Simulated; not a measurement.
An input:

```yaml
crystal:
  lattice:
    - [2.3257957029, 0.0, 0.0]
    - [0.0, 2.3257957029, 0.0]
    - [0.0, 0.0, 2.3257957029]
  atoms:
    - { symbol: Co, position: [0.0, 0.0, 0.0], spin: 1.754 }
hamiltonian:
  xc: pbesol
  pseudopotentials:
    kind: paw
    paw:
      Co: "pseudopotentials/Co.paw"
basis:
  ecutwfc: 420
  fft_grid_basis: typed
kpoints:
  mp_grid: { grid: [15, 15, 15], shift: [0, 0, 0] }
magnetization:
  spin_polarized: true
scf:
  occupations: { method: fermi_dirac, width: 0.05 }
  lower_state_search: "off"
output:
  stress: true
```

Output

```
Warning: the record states the generating functional pbe (its physics header spells it `PBE`), which answers neither for hamiltonian.xc's functional nor for the pbesol family's — results may be inconsistent (PPs are generated against a specific XC)
Engine: dft, aarch64-unknown-linux-gnu
Pseudopotentials: kind: paw
Pseudopotential: Co, paw, valence charge 17, recommended cutoff 420 eV (normal) 
Functional definition: PBEsol
  exchange = pbesol_x
  correlation = pbesol_c
Crystal: 1 atoms, lattice volume = 12.581 Å³
Basis set: ecut = 420 eV, 251 PW (Γ)
Bands: 14, of which v1, the nominal top of the filled ones, is band 9 counted from 1 (8 counted from 0)
Symmetry: 48 space group operations
Space group: Pm-3m (ITA 221), of the structure as read, at distance tolerance 2.3e-5 Å
Magnetic group: BNS 221.92 (UNI 1594), of the structure as read, at distance tolerance 2.3e-5 Å
k-points: 120 of 3375
Non-local potential: Co, projectors of the file, l = 0: 3, l = 1: 2, l = 2: 3, l = 3: 1
PAW form: soft (Blöchl's): semilocal exchange-correlation on the pseudo side does not see the compensation charge
PAW frozen core: Co, regenerated for the run's functional, and the local potential with it (the file was generated under x = pbe(κ = 0.804, μ = 0.2195149727645171), c = pbe(β = 0.06672455060314922))
PAW one-centre angular grid: Co, 590 points (default); XC on 64 Gauss nodes
Initial density: superposition of atomic densities (chi_scale 0.1, normalization cell)
Starting moments: Σ|m| = 1.754 μB on 1 of 1 site
Initial wavefunctions: pseudopotential atomic-orbital guess
Functional: x = pbesol(κ = 0.804, μ = 0.12345679012345678), c = pbesol(β = 0.046)
iter 1 solved again at ethr=1.60e-4 eV; its pass at ethr=3.10e-3 eV (dr2=2.72e-2 eV) is discarded
SCF iter   1: F=—  HF=-5092.032326 eV  |F-HF|=—  |Δ(HF+E_count)|=         —  Δρ=3.93e-2 (↑3.37e-2 ↓3.93e-2)  dr2=2.73e-2  dr2_m=1.44e-1  M=1.722 μB ∫|m|=1.731 μB  β_m=1.00  ethr=1.60e-4  ⟨swp⟩=1.0  Hψ=22129  notcnv=0
SCF iter   2: F=—  HF=-5092.037971 eV  |F-HF|=—  |Δ(HF+E_count)|=   5.64e-3  Δρ=1.43e-2 (↑8.92e-3 ↓1.43e-2)  dr2=1.66e-2  dr2_m=6.96e-3  M=1.727 μB ∫|m|=1.765 μB  β_m=1.00  ethr=1.60e-4  ⟨swp⟩=2.5  Hψ=6796  notcnv=0
SCF iter   3: F=—  HF=-5092.064295 eV  |F-HF|=—  |Δ(HF+E_count)|=   2.63e-2  Δρ=6.22e-3 (↑6.22e-3 ↓4.45e-3)  dr2=6.78e-3  dr2_m=1.18e-3  M=1.736 μB ∫|m|=1.786 μB  β_m=1.00  ethr=9.74e-5  ⟨swp⟩=2.8  Hψ=6201  notcnv=0
SCF iter   4: F=—  HF=-5092.089560 eV  |F-HF|=—  |Δ(HF+E_count)|=   2.53e-2  Δρ=5.51e-3 (↑5.51e-3 ↓1.49e-3)  dr2=2.35e-3  dr2_m=6.08e-4  M=1.746 μB ∫|m|=1.800 μB  β_m=1.00  ethr=3.99e-5  ⟨swp⟩=2.0  Hψ=6417  notcnv=0
SCF iter   5: F=—  HF=-5092.103933 eV  |F-HF|=—  |Δ(HF+E_count)|=   1.44e-2  Δρ=3.75e-3 (↑3.75e-3 ↓1.02e-3)  dr2=5.60e-4  dr2_m=5.54e-4  M=1.757 μB ∫|m|=1.813 μB  β_m=1.00  ethr=1.38e-5  ⟨swp⟩=1.6  Hψ=3789  notcnv=0
SCF iter   6: F=—  HF=-5092.111684 eV  |F-HF|=—  |Δ(HF+E_count)|=   7.75e-3  Δρ=2.35e-3 (↑1.12e-3 ↓2.35e-3)  dr2=1.26e-4  dr2_m=3.41e-4  M=1.767 μB ∫|m|=1.825 μB  β_m=1.00  ethr=3.30e-6  ⟨swp⟩=2.0  Hψ=5772  notcnv=0
SCF iter   7: F=—  HF=-5092.116757 eV  |F-HF|=—  |Δ(HF+E_count)|=   5.07e-3  Δρ=2.26e-3 (↑6.06e-4 ↓2.26e-3)  dr2=2.39e-4  dr2_m=2.08e-4  M=1.774 μB ∫|m|=1.834 μB  β_m=1.00  ethr=7.43e-7  ⟨swp⟩=2.0  Hψ=5506  notcnv=0
SCF iter   8: F=—  HF=-5092.119738 eV  |F-HF|=—  |Δ(HF+E_count)|=   2.98e-3  Δρ=1.87e-3 (↑6.39e-4 ↓1.87e-3)  dr2=1.66e-4  dr2_m=1.44e-4  M=1.781 μB ∫|m|=1.842 μB  β_m=1.00  ethr=7.43e-7  ⟨swp⟩=2.1  Hψ=4699  notcnv=0
SCF iter   9: F=—  HF=-5092.121553 eV  |F-HF|=—  |Δ(HF+E_count)|=   1.81e-3  Δρ=1.96e-3 (↑8.16e-4 ↓1.96e-3)  dr2=2.50e-4  dr2_m=1.16e-4  M=1.787 μB ∫|m|=1.848 μB  β_m=0.30  ethr=7.43e-7  ⟨swp⟩=2.0  Hψ=3979  notcnv=0
Mixer restart at iter 9: flushing history
spin-set hold released at iteration 9 (site moments contracting): the magnetisation degrees of freedom join the quasi-Newton model from the next iteration; the mixer history was flushed
SCF iter  10: F=—  HF=-5092.122826 eV  |F-HF|=—  |Δ(HF+E_count)|=   1.27e-3  Δρ=1.62e-3 (↑1.55e-3 ↓1.62e-3)  dr2=3.43e-5  dr2_m=2.37e-4  M=1.791 μB ∫|m|=1.853 μB  β_m=0.65  ethr=7.43e-7  ⟨swp⟩=2.2  Hψ=4449  notcnv=0
SCF iter  11: F=—  HF=-5092.125102 eV  |F-HF|=—  |Δ(HF+E_count)|=   2.28e-3  Δρ=5.26e-3 (↑2.10e-3 ↓5.26e-3)  dr2=3.70e-3  dr2_m=3.24e-4  M=1.807 μB ∫|m|=1.872 μB  β_m=0.52  ethr=2.02e-7  ⟨swp⟩=2.9  Hψ=6982  notcnv=0
SCF iter  12: F=—  HF=-5092.124346 eV  |F-HF|=—  |Δ(HF+E_count)|=   7.55e-4  Δρ=2.59e-3 (↑2.59e-3 ↓8.39e-4)  dr2=2.28e-4  dr2_m=3.32e-4  M=1.812 μB ∫|m|=1.878 μB  β_m=0.73  ethr=2.02e-7  ⟨swp⟩=3.0  Hψ=7600  notcnv=0  defer=8
SCF iter  13: F=—  HF=-5092.124419 eV  |F-HF|=—  |Δ(HF+E_count)|=   7.24e-5  Δρ=2.15e-4 (↑2.15e-4 ↓1.08e-4)  dr2=1.38e-6  dr2_m=2.71e-6  M=1.819 μB ∫|m|=1.885 μB  β_m=0.87  ethr=2.02e-7  ⟨swp⟩=2.3  Hψ=5454  notcnv=0  defer=8
iter 14 did not close the SCF: its close was put off for a magnetic moment that had not settled (scf_convergence_deferred on its scf_iter line)
SCF iter  14: F=-5092.124422 eV  HF=-5092.124422 eV  |F-HF|=2.39e-8  |Δ(HF+E_count)|=   3.20e-6  Δρ=3.51e-5 (↑3.51e-5 ↓1.80e-5)  dr2=5.80e-8  dr2_m=6.39e-8  M=1.819 μB ∫|m|=1.885 μB  β_m=0.93  ethr=5.88e-10  ⟨swp⟩=2.9  Hψ=11898  notcnv=0
SCF iter  15: F=-5092.124422 eV  HF=-5092.124422 eV  |F-HF|=5.24e-10  |Δ(HF+E_count)|=   6.28e-8  Δρ=4.73e-6 (↑4.73e-6 ↓1.80e-6)  dr2=1.09e-9  dr2_m=1.03e-9  M=1.819 μB ∫|m|=1.885 μB  ethr=3.41e-10  ⟨swp⟩=2.0  Hψ=9986  notcnv=0
SCF 1 converged in 15 iterations: F = -5092.124422 eV  dr2 = 1.09e-9
SCF converged after 15 iterations
Magnetization: 1.8188 μB (9.4094 up, 7.5906 down)
Absolute magnetization: 1.8851 μB (∫|ρ↑−ρ↓|, with the PAW one-centre terms)
Spin contamination: 0.0199 ħ² per cell (⟨S²⟩ above its minimum at these occupations)
Per-site moments (μB) at R_I (Å): [(1.8276611197150954, 0.9593907274462499)]
Free energy (F): -5092.124422 eV
Harris-Foulkes:  -5092.124422 eV  (|F-HF|=5.24e-10)
Internal energy: -5092.110480 eV  (E = F + TS)
E sigma→0 (E₀):  -5092.117451 eV
Entropy (-TS):   -0.013942 eV (-13.942 meV/atom)
Fermi energy:    15.656955 eV
--- Per-component energies (eV) ---
  E_band       = -295.684646
  E_kinetic    = 453.150655
  E_local      = -3135.655639  (includes V_loc(G=0)·N_el)
  E_nonlocal   = 459.208605
  E_hartree    = 1311.058372
  E_xc         = -156.504756
  E_vxc        = -202.858709  (∫ρ·V_xc dr)
  E_paw        = -1485.197721  (= ΣΔE_a)
  E_vpaw       = -491.643974  (= ΣTr[D̂ρ^β])
  E_aug_tail   = 0.000064  (compensation charges beyond the density's cutoff)
  E_ewald      = -2538.358480
  E_core_change = 0.188419  (= ΣΔE_core)
  E_smearing   = -0.013942  (= −TS)
  E_closure    = 0.000000  (closes the sum)
  Σ components = -5092.124422   (vs F -5092.124422, Δ=0.00e0)
--- Stress (GPa, compression-positive) ---
       -5.841973       0.000000       0.000000
        0.000000      -5.841973       0.000000
        0.000000       0.000000      -5.841973
  P = ⅓ Tr σ = -5.8420 GPa (-58.420 kbar)
```

Run time: the PBEsol equation of state behind this took 2 s of wall time on 2 threads of Arm Neoverse V2. The host was shared, so the time is rough. The program was a development build.
